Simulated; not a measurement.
## O on Cu(110): change of the work function

How does O on the hollow site change the work function of Cu(110) as the layer fills?

Main program and level: unnamed code; plane-wave DFT, PBE, built-in PAW.

### 1. The starting structure

The cell holds 4 atoms: 4 Cu. Cell: a = 3.610 Å, b = 2.553 Å, c = 21.829 Å, α = 90.0°, β = 90.0°, γ = 90.0°. Vacuum lies along c.

### 2. The clean slab

The bare slab comes first, as the zero from which every change is counted. The two lowest layers are held at bulk places and the upper ones relax. The dipole correction removes the false field that a one-sided slab makes across the periodic vacuum, so each face gets a flat vacuum level of its own.

input.yaml

```yaml
crystal:
  lattice:
    - [3.61, 0.0, 0.0]
    - [0.0, 2.5526554801, 0.0]
    - [0.0, 0.0, 21.8289832201]
  atoms:
    - { symbol: Cu, position: [0.5, 0.5, 0.412295887] }
    - { symbol: Cu, position: [0.0, 0.0, 0.4707652957] }
    - { symbol: Cu, position: [0.5, 0.5, 0.5292347043] }
    - { symbol: Cu, position: [0.0, 0.0, 0.587704113] }
kpoints:
  mp_grid: { grid: [12, 12, 1] }
hamiltonian:
  xc: pbe
scf:
  occupations: { method: fermi_dirac, width: 0.1 }
  convergence: { dr2_threshold: 1.0e-08 }
efield:
  axis: 3
  dipole_correction: true
  ramp_position: 0.97
  ramp_width: 0.06
relax:
  f_tol: 0.02
  max_steps: 60
  constraints: [{ sites: [0, 1] }]
output:
  write_potential: true
  write_density: true
  volumetric_format: npy
```

The run is started by

```
$ dft run input.yaml --threads 4 --pin off --max-ram 16384MiB --backend cpu --events-out ev --progress --plain --runs-dir out
```

Numbers of over 12 decimals in the logs are rounded to 6 here.

What it wrote:

```text
Engine: dft, aarch64-unknown-linux-gnu
Pseudopotentials: kind: paw
Pseudopotential: Cu, paw, valence charge 19, recommended cutoff 420 eV (normal), Cu.paw
Functional definition: PBE
  parameter kappa = 0.804
  parameter beta = 0.066725
  exchange = pbe_x(kappa = kappa, mu = beta*pi^2/3)
  correlation = pbe_c(beta = beta)
Crystal: 4 atoms, lattice volume = 201.156 Å³
Basis set: ecut = 420 eV, 3941 PW (Γ), exchange–correlation on 50×36×300 points (8 copies of the dense FFT grid, shifted against one another)
Bands: 46, of which v1, the nominal top of the filled ones, is band 38 counted from 1 (37 counted from 0)
Symmetry: 4 space group operations
k-points: 49 of 144
Non-local potential: Cu, projectors of the file, l = 0: 3, l = 1: 2, l = 2: 3, l = 3: 1
PAW form: soft (Blöchl's): semilocal exchange-correlation on the pseudo side does not see the compensation charge
PAW one-centre angular grid: Cu, 590 points (default); XC on 64 Gauss nodes
Initial density: superposition of atomic densities (neutral atoms: chi_scale 0, normalization atom), corrected by the library's trained network
Initial wavefunctions: pseudopotential atomic-orbital guess
Functional: x = pbe(κ = 0.804, μ = 0.219515), c = pbe(β = 0.066725)
SCF iter   1: F=—  HF=-26498.839620 eV  |F-HF|=—  |Δ(HF+E_count)|=         —  Δρ=1.83e-3  dr2=3.89e-2  ethr=1.77e-3  p=0.000 e·Å  D=1.06e-13 V/Å  ΔV_dip=-0.00 eV  dr2_dipole=1.81e-9  V_vac-E_F(+/−)=4.30/4.30 eV  ⟨swp⟩=8.6  Hψ=10023  notcnv=0  defer=21
efield: sawtooth ramp at fractional position 0.9700 (set: `efield.ramp_position`, or a place that a band, a saddle search or an elastic batch's reference lends), width 0.0600; the density the first Hamiltonian is built on has a dipole p = 0.000 e·Å; the dipole correction subtracts the counter field D = 1.06e-13 V/Å, which shifts the + side's vacuum level by -0.00 eV against the − side's; the planar-averaged density in the ramp window peaks in size at 2.8e-6 e/Å³
preconditioner: auto → LDOS  [metal: Δε(μ)=0.026 eV  Ē_g=7.341 eV  σ=0.100 eV  W_gap=0.07  n_scr=38 (ndim 8)  ℏωp=17.4 eV  f_vac=0.693  D(μ)=1.55/eV (n_scr^D=8)  β→1.0]
SCF iter   2: F=—  HF=-26498.849870 eV  |F-HF|=—  |Δ(HF+E_count)|=   1.03e-2  Δρ=4.30e-3  dr2=2.76e-2  ethr=5.11e-5  p=0.000 e·Å  D=3.40e-5 V/Å  ΔV_dip=-0.00 eV  dr2_dipole=5.64e-8  V_vac-E_F(+/−)=4.39/4.39 eV  ⟨swp⟩=2.1  Hψ=4075  notcnv=0  defer=70
SCF iter   3: F=—  HF=-26498.844260 eV  |F-HF|=—  |Δ(HF+E_count)|=   5.61e-3  Δρ=8.28e-4  dr2=2.23e-3  ethr=3.63e-5  p=0.000 e·Å  D=1.32e-5 V/Å  ΔV_dip=-0.00 eV  dr2_dipole=4.16e-9  V_vac-E_F(+/−)=4.39/4.39 eV  ⟨swp⟩=2.1  Hψ=2910  notcnv=0  defer=70
SCF iter   4: F=—  HF=-26498.844465 eV  |F-HF|=—  |Δ(HF+E_count)|=   2.05e-4  Δρ=7.03e-4  dr2=8.80e-4  ethr=2.94e-6  p=0.000 e·Å  D=1.59e-5 V/Å  ΔV_dip=-0.00 eV  dr2_dipole=8.09e-10  V_vac-E_F(+/−)=4.38/4.38 eV  ⟨swp⟩=2.0  Hψ=3327  notcnv=0  defer=70
SCF iter   5: F=—  HF=-26498.844446 eV  |F-HF|=—  |Δ(HF+E_count)|=   1.91e-5  Δρ=3.29e-4  dr2=1.36e-4  ethr=1.16e-6  p=0.000 e·Å  D=8.78e-6 V/Å  ΔV_dip=-0.00 eV  dr2_dipole=4.02e-9  V_vac-E_F(+/−)=4.40/4.40 eV  ⟨swp⟩=2.0  Hψ=3374  notcnv=0  defer=70
SCF iter   6: F=—  HF=-26498.844437 eV  |F-HF|=—  |Δ(HF+E_count)|=   9.29e-6  Δρ=1.60e-4  dr2=3.83e-5  ethr=1.79e-7  p=0.000 e·Å  D=8.06e-6 V/Å  ΔV_dip=-0.00 eV  dr2_dipole=3.90e-10  V_vac-E_F(+/−)=4.40/4.40 eV  ⟨swp⟩=2.0  Hψ=3190  notcnv=0  defer=70
SCF iter   7: F=—  HF=-26498.844451 eV  |F-HF|=—  |Δ(HF+E_count)|=   1.37e-5  Δρ=3.90e-5  dr2=3.52e-6  ethr=5.04e-8  p=0.000 e·Å  D=5.05e-6 V/Å  ΔV_dip=-0.00 eV  dr2_dipole=8.10e-10  V_vac-E_F(+/−)=4.40/4.40 eV  ⟨swp⟩=2.0  Hψ=3148  notcnv=0  defer=70
SCF iter   8: F=—  HF=-26498.844410 eV  |F-HF|=—  |Δ(HF+E_count)|=   4.11e-5  Δρ=2.98e-5  dr2=1.11e-6  ethr=4.63e-9  p=0.000 e·Å  D=4.46e-6 V/Å  ΔV_dip=-0.00 eV  dr2_dipole=1.52e-9  V_vac-E_F(+/−)=4.41/4.41 eV  ⟨swp⟩=2.1  Hψ=3322  notcnv=0  defer=70
SCF iter   9: F=—  HF=-26498.844409 eV  |F-HF|=—  |Δ(HF+E_count)|=   5.06e-7  Δρ=6.35e-6  dr2=4.66e-8  ethr=1.46e-9  p=0.000 e·Å  D=3.61e-8 V/Å  ΔV_dip=-0.00 eV  dr2_dipole=3.83e-10  V_vac-E_F(+/−)=4.41/4.41 eV  ⟨swp⟩=2.0  Hψ=3183  notcnv=0  defer=70
SCF iter  10: F=—  HF=-26498.844410 eV  |F-HF|=—  |Δ(HF+E_count)|=   6.09e-7  Δρ=7.32e-6  dr2=7.28e-8  ethr=1.32e-11  p=0.000 e·Å  D=1.52e-6 V/Å  ΔV_dip=-0.00 eV  dr2_dipole=1.45e-10  V_vac-E_F(+/−)=4.41/4.41 eV  ⟨swp⟩=9.8  Hψ=15612  notcnv=0
SCF iter  11: F=—  HF=-26498.844410 eV  |F-HF|=—  |Δ(HF+E_count)|=   3.21e-8  Δρ=4.38e-6  dr2=2.56e-8  ethr=6.13e-11  p=-0.000 e·Å  D=-3.92e-7 V/Å  ΔV_dip=0.00 eV  dr2_dipole=9.38e-11  V_vac-E_F(+/−)=4.41/4.41 eV  ⟨swp⟩=2.0  Hψ=3419  notcnv=0  defer=61
SCF iter  12: F=-26498.844410 eV  HF=-26498.844410 eV  |F-HF|=4.57e-9  |Δ(HF+E_count)|=   3.61e-8  Δρ=7.69e-7  dr2=8.91e-10  ethr=1.32e-11  p=0.000 e·Å  D=9.59e-8 V/Å  ΔV_dip=-0.00 eV  dr2_dipole=1.50e-12  V_vac-E_F(+/−)=4.41/4.41 eV  ⟨swp⟩=8.8  Hψ=13776  notcnv=0
SCF 1 converged in 12 iterations: F = -26498.844410 eV  dr2 = 8.91e-10
  greatest PAW one-centre occupation: 1.000 electrons in one spin orbital (limit 2), on the Cu atom at site 0 (counted from 0), in its partial waves of l = 0
relax step   1: F+E_penalty+E_count = -26498.84440968 eV  Δ(F+E_penalty+E_count) = +0.000e0 eV  max|allowed force component| = 4.337e-1 eV/Å  Δτ_max = 0.0000 Å  (12 SCF iters, accepted)
Initial density: handed on by an earlier stage of this run
Initial wavefunctions: those handed on with the density
iter 1 solved again at ethr=2.74e-6 eV; its pass at ethr=3.10e-3 eV (dr2=2.08e-3 eV) is discarded
SCF iter   1: F=—  HF=-26498.856507 eV  |F-HF|=—  |Δ(HF+E_count)|=         —  Δρ=1.47e-3  dr2=2.03e-3  ethr=2.74e-6  p=0.000 e·Å  D=2.87e-7 V/Å  ΔV_dip=-0.00 eV  dr2_dipole=7.89e-6  V_vac-E_F(+/−)=4.41/4.41 eV  ⟨swp⟩=2.4  Hψ=7328  notcnv=0  defer=69
efield: sawtooth ramp at fractional position 0.9700 (set: `efield.ramp_position`, or a place that a band, a saddle search or an elastic batch's reference lends), width 0.0600; the density the first Hamiltonian is built on has a dipole p = 0.000 e·Å; the dipole correction subtracts the counter field D = 2.87e-7 V/Å, which shifts the + side's vacuum level by -0.00 eV against the − side's; the planar-averaged density in the ramp window peaks in size at 3.4e-6 e/Å³
preconditioner: auto → LDOS  [metal: Δε(μ)=0.060 eV  Ē_g=7.457 eV  σ=0.100 eV  W_gap=0.15  n_scr=38 (ndim 8)  ℏωp=17.4 eV  f_vac=0.692  D(μ)=1.63/eV (n_scr^D=8)  β→1.0]
[...]
SCF iter   6: F=—  HF=-26498.855709 eV  |F-HF|=—  |Δ(HF+E_count)|=   6.74e-7  Δρ=1.18e-5  dr2=4.45e-7  ethr=1.14e-8  p=-0.000 e·Å  D=-4.32e-5 V/Å  ΔV_dip=0.00 eV  dr2_dipole=9.52e-8  V_vac-E_F(+/−)=4.42/4.41 eV  ⟨swp⟩=2.0  Hψ=3175  notcnv=0  defer=69
SCF iter   7: F=—  HF=-26498.855710 eV  |F-HF|=—  |Δ(HF+E_count)|=   8.10e-7  Δρ=1.42e-5  dr2=2.37e-7  ethr=5.86e-10  p=-0.000 e·Å  D=-2.57e-5 V/Å  ΔV_dip=0.00 eV  dr2_dipole=4.48e-10  V_vac-E_F(+/−)=4.41/4.41 eV  ⟨swp⟩=3.6  Hψ=4531  notcnv=0  defer=69
SCF iter   8: F=—  HF=-26498.855710 eV  |F-HF|=—  |Δ(HF+E_count)|=   6.54e-8  Δρ=3.90e-6  dr2=2.56e-8  ethr=3.11e-10  p=-0.000 e·Å  D=-1.95e-5 V/Å  ΔV_dip=0.00 eV  dr2_dipole=2.48e-11  V_vac-E_F(+/−)=4.41/4.41 eV  ⟨swp⟩=2.0  Hψ=3159  notcnv=0  defer=69
SCF iter   9: F=-26498.855710 eV  HF=-26498.855710 eV  |F-HF|=7.00e-9  |Δ(HF+E_count)|=   5.23e-8  Δρ=1.91e-6  dr2=7.75e-9  ethr=1.32e-11  p=-0.000 e·Å  D=-1.52e-5 V/Å  ΔV_dip=0.00 eV  dr2_dipole=1.50e-10  V_vac-E_F(+/−)=4.41/4.41 eV  ⟨swp⟩=9.0  Hψ=14755  notcnv=0
SCF 2 converged in 9 iterations: F = -26498.855710 eV  dr2 = 7.75e-9
relax step   2: F+E_penalty+E_count = -26498.85571010 eV  Δ(F+E_penalty+E_count) = -1.130e-2 eV  max|allowed force component| = 3.031e-1 eV/Å  Δτ_max = 0.0205 Å  (9 SCF iters, accepted)
SCF iter   1: F=—  HF=-26498.870325 eV  |F-HF|=—  |Δ(HF+E_count)|=         —  Δρ=3.28e-3  dr2=1.04e-2  ethr=1.38e-4  p=-0.000 e·Å  D=-1.53e-5 V/Å  ΔV_dip=0.00 eV  dr2_dipole=6.45e-5  V_vac-E_F(+/−)=4.42/4.42 eV  ⟨swp⟩=4.6  Hψ=5913  notcnv=0  defer=69
efield: sawtooth ramp at fractional position 0.9700 (set: `efield.ramp_position`, or a place that a band, a saddle search or an elastic batch's reference lends), width 0.0600; the density the first Hamiltonian is built on has a dipole p = -0.000 e·Å; the dipole correction subtracts the counter field D = -1.53e-5 V/Å, which shifts the + side's vacuum level by +0.00 eV against the − side's; the planar-averaged density in the ramp window peaks in size at 5.0e-6 e/Å³
preconditioner: auto → LDOS  [metal: Δε(μ)=0.062 eV  Ē_g=7.466 eV  σ=0.100 eV  W_gap=0.15  n_scr=38 (ndim 8)  ℏωp=17.4 eV  f_vac=0.693  D(μ)=1.60/eV (n_scr^D=8)  β→1.0]
SCF iter   2: F=—  HF=-26498.867857 eV  |F-HF|=—  |Δ(HF+E_count)|=   2.47e-3  Δρ=2.53e-3  dr2=9.92e-3  ethr=1.36e-5  p=-0.001 e·Å  D=-6.25e-4 V/Å  ΔV_dip=0.01 eV  dr2_dipole=2.97e-4  V_vac-E_F(+/−)=4.46/4.44 eV  ⟨swp⟩=2.0  Hψ=4766  notcnv=0  defer=67
SCF iter   3: F=—  HF=-26498.868105 eV  |F-HF|=—  |Δ(HF+E_count)|=   2.49e-4  Δρ=2.95e-3  dr2=1.06e-2  ethr=1.31e-5  p=0.001 e·Å  D=4.83e-4 V/Å  ΔV_dip=-0.01 eV  dr2_dipole=3.94e-5  V_vac-E_F(+/−)=4.42/4.43 eV  ⟨swp⟩=2.0  Hψ=4201  notcnv=0  defer=67
SCF iter   4: F=—  HF=-26498.866901 eV  |F-HF|=—  |Δ(HF+E_count)|=   1.20e-3  Δρ=1.88e-3  dr2=4.37e-3  ethr=1.31e-5  p=0.000 e·Å  D=2.41e-4 V/Å  ΔV_dip=-0.01 eV  dr2_dipole=1.68e-5  V_vac-E_F(+/−)=4.42/4.43 eV  ⟨swp⟩=1.0  Hψ=2189  notcnv=0  defer=67
SCF iter   5: F=—  HF=-26498.866139 eV  |F-HF|=—  |Δ(HF+E_count)|=   7.61e-4  Δρ=4.79e-4  dr2=2.67e-4  ethr=5.75e-6  p=-0.000 e·Å  D=-1.94e-4 V/Å  ΔV_dip=0.00 eV  dr2_dipole=4.24e-7  V_vac-E_F(+/−)=4.43/4.43 eV  ⟨swp⟩=2.0  Hψ=3232  notcnv=0  defer=67
SCF iter   6: F=—  HF=-26498.866075 eV  |F-HF|=—  |Δ(HF+E_count)|=   6.42e-5  Δρ=6.53e-5  dr2=7.23e-6  ethr=3.51e-7  p=-0.000 e·Å  D=-2.68e-4 V/Å  ΔV_dip=0.01 eV  dr2_dipole=2.93e-7  V_vac-E_F(+/−)=4.43/4.43 eV  ⟨swp⟩=2.0  Hψ=3246  notcnv=0  defer=67
SCF iter   7: F=—  HF=-26498.866019 eV  |F-HF|=—  |Δ(HF+E_count)|=   5.56e-5  Δρ=3.49e-5  dr2=2.80e-6  ethr=9.52e-9  p=-0.000 e·Å  D=-3.00e-4 V/Å  ΔV_dip=0.01 eV  dr2_dipole=3.05e-7  V_vac-E_F(+/−)=4.43/4.43 eV  ⟨swp⟩=2.0  Hψ=3994  notcnv=0  defer=67
SCF iter   8: F=—  HF=-26498.866020 eV  |F-HF|=—  |Δ(HF+E_count)|=   3.36e-7  Δρ=3.28e-5  dr2=1.56e-6  ethr=3.69e-9  p=-0.000 e·Å  D=-3.00e-4 V/Å  ΔV_dip=0.01 eV  dr2_dipole=7.27e-8  V_vac-E_F(+/−)=4.43/4.43 eV  ⟨swp⟩=2.0  Hψ=3106  notcnv=0  defer=67
SCF iter   9: F=—  HF=-26498.866020 eV  |F-HF|=—  |Δ(HF+E_count)|=   3.69e-8  Δρ=5.54e-6  dr2=1.37e-7  ethr=2.06e-9  p=-0.000 e·Å  D=-3.03e-4 V/Å  ΔV_dip=0.01 eV  dr2_dipole=2.28e-8  V_vac-E_F(+/−)=4.43/4.43 eV  ⟨swp⟩=2.0  Hψ=3035  notcnv=0  defer=67
SCF iter  10: F=-26498.866020 eV  HF=-26498.866020 eV  |F-HF|=6.27e-8  |Δ(HF+E_count)|=   1.36e-7  Δρ=1.68e-6  dr2=5.92e-9  ethr=1.32e-11  p=-0.000 e·Å  D=-3.04e-4 V/Å  ΔV_dip=0.01 eV  dr2_dipole=2.60e-10  V_vac-E_F(+/−)=4.43/4.43 eV  ⟨swp⟩=7.9  Hψ=15803  notcnv=0
SCF 3 converged in 10 iterations: F = -26498.866020 eV  dr2 = 5.92e-9
relax step   3: F+E_penalty+E_count = -26498.86601991 eV  Δ(F+E_penalty+E_count) = -1.031e-2 eV  max|allowed force component| = 6.178e-3 eV/Å  Δτ_max = 0.0556 Å  (10 SCF iters, accepted)
NSCF: frozen V_eff on 49 k-points
the search or the solves at the SCF's close seem to have found levels that the self-consistency loop had missed (the run counts 1). By its estimate they hold under 1e-12 electrons; where the run keeps them, the occupations were computed again with them
WARN: The input density's exchange-correlation potential varies sharply where the density is thin. Do not read a vacuum level from v_tot or v_xc, or from such a field of the output density. On a cell that repeats whose density bears no net charge and no dipole along the vacuum's axis use v_es (v_loc + v_h of the components); under efield.dipole_correction with no amplitude use v_es + v_field, which holds any external [...]
SCF converged after 10 iterations
Free energy (F): -26498.866020 eV
Harris-Foulkes:  -26498.866020 eV  (|F-HF|=6.27e-8)
Internal energy: -26498.813342 eV  (E = F + TS)
E sigma→0 (E₀):  -26498.839681 eV
Entropy (-TS):   -0.052678 eV (-13.170 meV/atom)
Fermi energy:    0.599702 eV
Dipole field:    D = -0.000325 V/Å  (p = -0.000362 e·Å, saw-weighted, corrected)
Work function:   Φ+ = 4.4340 eV   Φ− = 4.4269 eV
Levels:          The Fermi level and band energies are counted from a zero that moves with the ramp; work functions are not
--- Per-component energies (eV) ---
  E_band       = -2645.086871
  E_kinetic    = 1197.356169
  E_local      = -139158.538289  (includes V_loc(G=0)·N_el)
  E_nonlocal   = 1570.109886
  E_hartree    = 68014.072616
  E_xc         = -353.452587
  E_vxc        = -455.672866  (∫ρ·V_xc dr)
  E_paw        = -6661.783575  (= ΣΔE_a)
  E_vpaw       = -1826.478682  (= ΣTr[D̂ρ^β])
  E_aug_tail   = 0.001113  (compensation charges beyond the density's cutoff)
  E_efield     = 0.000000  (sawtooth field / dipole correction)
  E_vefield    = 0.000260  (∫n·V_field dr)
  E_ewald      = 48893.421326
  E_smearing   = -0.052678  (= −TS)
  E_closure    = 0.000000  (closes the sum)
  Σ components = -26498.866020   (vs F -26498.866020, Δ=0.00e0)
--- Forces (eV/Å), atoms counted from 1 ---
  atom   1  Cu     0.00000000     0.00000000     0.39489467
  atom   2  Cu     0.00000000     0.00000000    -0.39547061
  atom   3  Cu     0.00000000     0.00000000     0.00617840
  atom   4  Cu     0.00000000     0.00000000    -0.00556464
  max |Σ_I F_I| component: 3.78e-5 eV/Å
--- Band table (eV; the first three rows and the last of 49) ---
  k-point 0: bands = [... 34 lower, -1.1118, -0.9747, -0.9585, -0.7847, -0.0266, 2.7061, 3.7012, 4.5938, ... 4 higher]
  k-point 1: bands = [... 34 lower, -1.0342, -1.0075, -0.8924, -0.8681, 0.1231, 2.8767, 4.0118, 4.7516, ... 4 higher]
  k-point 2: bands = [... 34 lower, -1.0976, -1.0026, -0.9500, -0.8175, 0.5503, 3.3665, 4.8493, 5.2218, ... 4 higher]
  k-point 48: bands = [... 34 lower, -0.8274, -0.7855, 1.2466, 1.2826, 4.3491, 4.4451, 4.8089, 4.8495, ... 4 higher]
--- Relaxed structure (3 steps of the walk, 3 accepted, 0 SCFs on fresh bases) ---
  F+E_penalty+E_count = -26498.86601991 eV   max|allowed force component| = 6.178e-3 eV/Å
  atoms:
    - { symbol: Cu, position: [0.5, 0.5, 0.412296] }
    - { symbol: Cu, position: [0.0, 0.0, 0.4707652957] }
    - { symbol: Cu, position: [0.5, 0.5, 0.532718] }
    - { symbol: Cu, position: [0.0, 0.0, 0.586149] }
```

Wall time 37 s (4 threads of Arm Neoverse V1, shared host); peak memory 0.68 GiB.

The steps of the relaxation:

```
step  energy less that of the first step (eV)  largest force component (eV/Å)
   1                                   0.0000                          0.4337
   2                                  -0.0113                          0.3031
   3                                  -0.0216                          0.0062
```

The run keeps the 4 symmetry operations that it works with, so distortions that break them were not tested.

The atoms that moved most (Å):

```
atom     dx     dy      dz  length
 Cu3  0.000  0.000   0.076   0.076
 Cu4  0.000  0.000  -0.034   0.034
```

This step gave:

| Quantity | Value |
| --- | --- |
| energy at zero smearing | -26498.8397 eV |
| work function, upper face | 4.434 eV |
| dipole along the normal | -3.62e-4 e·Å |

Running mean over 1.276 Å of the planar mean; the ramp of the sawtooth is left out. The electron's electrostatic potential energy less the Fermi level by z:

| z (Å) | electron's electrostatic potential energy less the Fermi level (eV) |
| --- | --- |
| 3.0 | 4.43 |
| 3.5 | 4.43 |
| 4.0 | 4.43 |
| 4.5 | 4.43 |
| 5.0 | 4.43 |
| 5.5 | 4.42 |
| 6.0 | 4.40 |
| 6.5 | 4.35 |
| 7.0 | 4.17 |
| 7.5 | 3.53 |
| 8.0 | 0.975 |
| 8.5 | -3.83 |
| 9.0 | -7.52 |
| 9.5 | -8.51 |
| 10.0 | -8.65 |
| 10.5 | -8.34 |
| 11.0 | -8.19 |
| 11.5 | -8.78 |
| 12.0 | -9.65 |
| 12.5 | -9.29 |
| 13.0 | -6.67 |
| 13.5 | -1.85 |
| 14.0 | 2.39 |
| 14.5 | 3.90 |
| 15.0 | 4.28 |
| 15.5 | 4.39 |
| 16.0 | 4.42 |
| 16.5 | 4.43 |
| 17.0 | 4.43 |
| 17.5 | 4.43 |
| 18.0 | 4.43 |
| 18.5 | 4.43 |

The relaxation took 3 steps and lowered the energy by 0.022 eV; the largest force on the free atoms ends at 0.0062 eV/Å.

The work function of the upper face is 4.43 eV.

(Continued in part 2 of 4.)

[Logs are printed without paths, hosts, clocks, repeated set-up lines and the standing remarks that a program may print on its own settings, such as how far it seeks lower states.]

[Hosts, paths, dates, database ids (printed as entryN), source tags and the programs' standing remarks are cut or masked in the printed files.]

[Maps of the electrostatic potential energy from the program leave out the sawtooth potential of an applied field or a dipole correction, so their vacuum need not be flat; planar profiles and work functions include it.]
